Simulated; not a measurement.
Computed with DFT PBE, scalar-relativistic, plane waves, PAW. Settings: cutoff 420 eV, Γ-centred meshes spaced at most about 0.3 Å⁻¹, and about 0.25 Å⁻¹ or finer for metals (2π included), Gaussian smearing. No spin polarisation in the final relaxations.

Temperature and zero-point effects are left out. All come from trial cells, and lower structures may exist.

**Question.** These unrelaxed guesses for In₂Te₂S are each relaxed within their symmetry. Order them by the energy at which they end, lowest first.
A.

```
CELL_PARAMETERS angstrom
2.08742 1.20517 10.22527
-2.08742 1.20517 10.22527
0.00000 -2.41034 10.22527
ATOMIC_POSITIONS crystal
In 0.21960 0.21960 0.21960
In 0.78040 0.78040 0.78040
Te 0.60828 0.60828 0.60828
Te 0.39172 0.39172 0.39172
S 0.00000 0.00000 0.00000
```

B.

```
CELL_PARAMETERS angstrom
4.46753 0.00000 0.00000
-2.23376 3.86899 0.00000
0.00000 0.00000 7.85904
ATOMIC_POSITIONS crystal
In 0.66667 0.33333 0.71152
In 0.33333 0.66667 0.28848
Te 0.66667 0.33333 0.37439
Te 0.33333 0.66667 0.62561
S 0.00000 0.00000 0.00000
```

C.

```
CELL_PARAMETERS angstrom
-2.34861 2.34861 6.32852
2.34861 -2.34861 6.32852
2.34861 2.34861 -6.32852
ATOMIC_POSITIONS crystal
In 0.37500 0.37500 0.00000
In 0.62500 0.62500 0.00000
Te 0.75000 0.25000 0.50000
Te 0.25000 0.75000 0.50000
S 0.00000 0.00000 0.00000
```

D.

```
CELL_PARAMETERS angstrom
4.57010 0.00000 0.00000
-2.28505 3.95783 0.00000
0.00000 0.00000 9.04064
ATOMIC_POSITIONS crystal
In 0.00000 0.00000 0.70368
In 0.00000 0.00000 0.29632
Te 0.66667 0.33333 0.50000
Te 0.33333 0.66667 0.00000
S 0.66667 0.33333 0.00000
```

**Answer.** B (ends in P-3m1, 0 meV/atom), D (ends in P-6m2, 278 meV/atom), C (ends in I4/mmm, 0.31 eV/atom), A (ends in R-3m, 0.34 eV/atom).

No dispersion correction is applied, so the spacing and binding between layers, chains or molecules are poorly described (P-3m1), and this can change margins and order among such cells. Spin–orbit coupling, which can matter for Te, is left out. Cells relaxed within their symmetry can be saddle points. Some structure types and database cells were kept out of the candidates from the start, so a known form may be missing.

Cost: 4 of the runs behind this (PBE cell relaxation; inputs of 5 atoms) needed 2.7 to 14 min of wall time each, on one thread of Intel Xeon at 2.5 GHz (Skylake/Cascade Lake). Launch command: `dft run input.yaml --threads 1 --pin off --max-ram 2560MiB --backend cpu --events-out ev --progress --plain --runs-dir out`. The hosts were shared with other jobs. The program was a development build.
